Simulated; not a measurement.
# CdI2-type OsSb2

Method: PBEsol, scalar-relativistic; no spin polarisation; PAW, 420 eV, Γ-centred 10×10×6 mesh, 0.05 eV Gaussian smearing; PAW files: the program's generated set soft_2.

```
Os Sb
1.0
     3.64359    0.00000    0.00000
    -1.82179    3.15544    0.00000
     0.00000    0.00000    5.78795
Os Sb
1 2
Direct
  0.00000 0.00000 0.00000
  0.33333 0.66667 0.27969
  0.66667 0.33333 0.72031
```

This is a trial structure; measured cells of the compound in the Crystallography Open Database are in space group Pnnm.

The cell is relaxed to zero pressure at this level.

The cell has space group P-3m1 (read at 0.01 Å). In it the stress is -0.02, -0.02, 0.00, 0.00, 0.00, 0.00 GPa and the largest force component 0.000 eV/Å. Each change below starts from this cell, without further relaxation. Stress is in GPa, positive in compression, in the order xx, yy, zz, yz, xz, xy; energies are counted from the cell above and are free energies with the smearing's entropy, which match forces and stress in a metal.

**Question.** What happens when atom 1 (Os) is moved by 0.02 Å along y?

**Answer.** The energy changes by 1.5 meV per cell, and the force on it along the shift is -0.151 eV/Å (−F/u = 7.56 eV/Å²). Stress: 0.00, 0.01, 0.02, 0.02, 0.00, 0.00.
| atom | Fx (eV/Å) | Fy | Fz |
| --- | --- | --- | --- |
| Os1 | 0.000 | -0.151 | 0.000 |
| Sb2 | 0.000 | 0.078 | 0.003 |
| Sb3 | 0.000 | 0.073 | -0.003 |
In a harmonic crystal the energy would rise by −½F·u = ½ × 7.56 × 0.02² eV = 1.5 meV, which matches.

**Question.** What stress follows from an engineering strain of -1 % in xz, atoms carried along?

**Answer.** 0.02, -0.03, 0.02, -0.02, 0.99, -0.54 GPa; the energy changes by 2.1 meV per cell.
```tsv
atom	Fx (eV/Å)	Fy	Fz
Os1	0.000	0.000	0.000
Sb2	0.082	-0.001	-0.003
Sb3	-0.082	0.001	0.003
```
The change of the stress over the strain gives a clamped-atom stiffness of about 99 GPa for this component.
In a harmonic crystal the energy would rise by V(½Cε² − σ₀ε), with σ₀ the stress of the unstrained cell, = 2.1 meV, which matches.

For elements this heavy, spin–orbit coupling would shift levels and gaps; it isn't included here.

Timing: 3 timed runs behind this (PBEsol single point; inputs of 3 atoms) took 11 to 15 s of wall time each, on 4 threads (processor not recorded). The program was a development build.
